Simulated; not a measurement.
The cell is MoSi₂N₄ as a MoSi₂N₄-type monolayer; cell and atoms were relaxed with r2SCAN. The sheet's in-plane cell has a = 2.893 Å, b = 2.893 Å (γ = 120.0°), and its outermost atoms lie 6.95 Å apart along the normal. Mo is surrounded by 6 N at 2.08 Å and 6 Mo at 2.89 Å; N is surrounded by 1 Si at 1.74 Å and 3 Mo at 2.08 Å; Si is surrounded by 4 N at 1.74 Å; N is surrounded by 3 Si at 1.74 Å.

The questions ask for values computed with an electronic-structure code on this geometry. Simulation only: non-magnetic, and no claim that this is the phase found in nature.

**Question.** Is there a gap with PBE, and of what kind?

**Answer.** With PBE the valence top lies at Γ and the conduction bottom at K, 1.80 eV higher; the smallest vertical gap, at K, is 2.11 eV.

**Question.** How does the gap change from PBE to PBE+SOC (12×12×1)?

**Answer.** With PBE+SOC the valence top lies at Γ and the conduction bottom at K, 1.80 eV higher; the smallest vertical gap, at K, is 2.04 eV. The gap differs by 0.00 eV from PBE's.

**Question.** Estimate the gap with r2SCAN on 12×12×1.

**Answer.** r2SCAN gives an indirect gap of 1.89 eV, from Γ to K; the least direct gap is 2.23 eV at K. The gap differs by +0.09 eV from PBE's.

**Question.** What does HSE06 give for the gap (6×6×1 mesh)?

**Answer.** With HSE06 the valence top lies at Γ and the conduction bottom at K, 2.36 eV higher; the smallest vertical gap, at K, is 2.60 eV. The gap differs by +0.56 eV from PBE's.

**Question.** What does PBE0 give for the gap (6×6×1 mesh)?

**Answer.** PBE0 gives an indirect gap of 3.05 eV, from Γ to K; the least direct gap is 3.27 eV at K. The gap differs by +1.25 eV from PBE's.

**Question.** Roughly how does the cost of the PBE+SOC run (12×12×1) compare with r2SCAN's (12×12×1)?

**Answer.** About 3 times as much (3 core-minutes against 60 core-seconds, on 4 threads of Arm Neoverse V1, with other jobs on the host).

**Question.** How do the levels compare, in gap and in cost?

**Answer.** r2SCAN covers 15 % of the step from PBE to HSE06, while HSE06 needs about 6 times r2SCAN's cost (on a coarser mesh). For gaps to 0.1 eV, spin-orbit coupling (up to 0.07 eV here) is at the margin. All these functionals give a gap of the same kind, indirect.

Only the levels marked +SOC include spin-orbit coupling.

The meshes of the hybrids are coarse, so their gaps aren't converged to the digits shown.
